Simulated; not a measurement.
## ThSi₂ in the fluorite structure

Computed with an electronic-structure code (plane waves, PAW, 420 eV cutoff): PBE, scalar-relativistic, no spin polarisation, Γ-centred 10×10×10 mesh, 0.05 eV Gaussian smearing. The datasets are the program's generated set soft_2.

```yaml
crystal:
  lattice:
    - [0.00000, 3.40271, 3.40271]
    - [3.40271, 0.00000, 3.40271]
    - [3.40271, 3.40271, 0.00000]
  atoms:
    - { symbol: Th, position: [0.00000, 0.00000, 0.00000] }
    - { symbol: Si, position: [0.25000, 0.25000, 0.25000] }
    - { symbol: Si, position: [0.75000, 0.75000, 0.75000] }
```

This is a trial structure; measured cells of the compound in the Crystallography Open Database are in space group P6/mmm.

The geometry was relaxed with PBE and stays fixed; the gap of the first row includes a band path, the others are on their meshes. A negative pressure means that the level wants a smaller cell.

```
                       level            k-mesh  gap (eV)  P (GPa)  f electrons (Löwdin)  rough cost (core-min)
                         PBE          10×10×10     metal      0.0                  0.67                      –
                         LDA          10×10×10     metal     -3.5                  0.68                   0.16
                      r²SCAN  10×10×10, 500 eV     metal      0.3                  0.64                    0.3
PBE with spin–orbit coupling          10×10×10     metal     -0.1                  0.64                    0.8
                       HSE06             6×6×6     metal     -0.4                  0.55                      4
```

Task: And under PBEsol (10×10×10): gap, pressure?

Result: Gap zero (metallic), pressure -2.4 GPa; cost about 10 core-seconds.

**Why the levels differ.**

To first order a pressure P at this geometry moves the equilibrium volume by ΔV/V ≈ P/B0, with B0 = 64 GPa from PBE's equation of state: r²SCAN 0.28/63.9 = +0.4 %, about 26.4 Å³/atom; PBEsol −2.44/63.9 = −3.8 %, about 25.3 Å³/atom; LDA −3.51/63.9 = −5.5 %, about 24.8 Å³/atom; HSE06 −0.41/63.9 = −0.6 %, about 26.1 Å³/atom (from 26.27). These are estimates, not relaxations.

The pressures rise from LDA over PBEsol to PBE. The gradient terms favour an uneven density and so weaken the binding; PBEsol's are smaller than PBE's, and LDA has none.

The hybrid's mesh is coarser. The hybrid's pressure is less tightly converged. Pressures are a third of the stress tensor's trace; costs are rough, on shared cores.
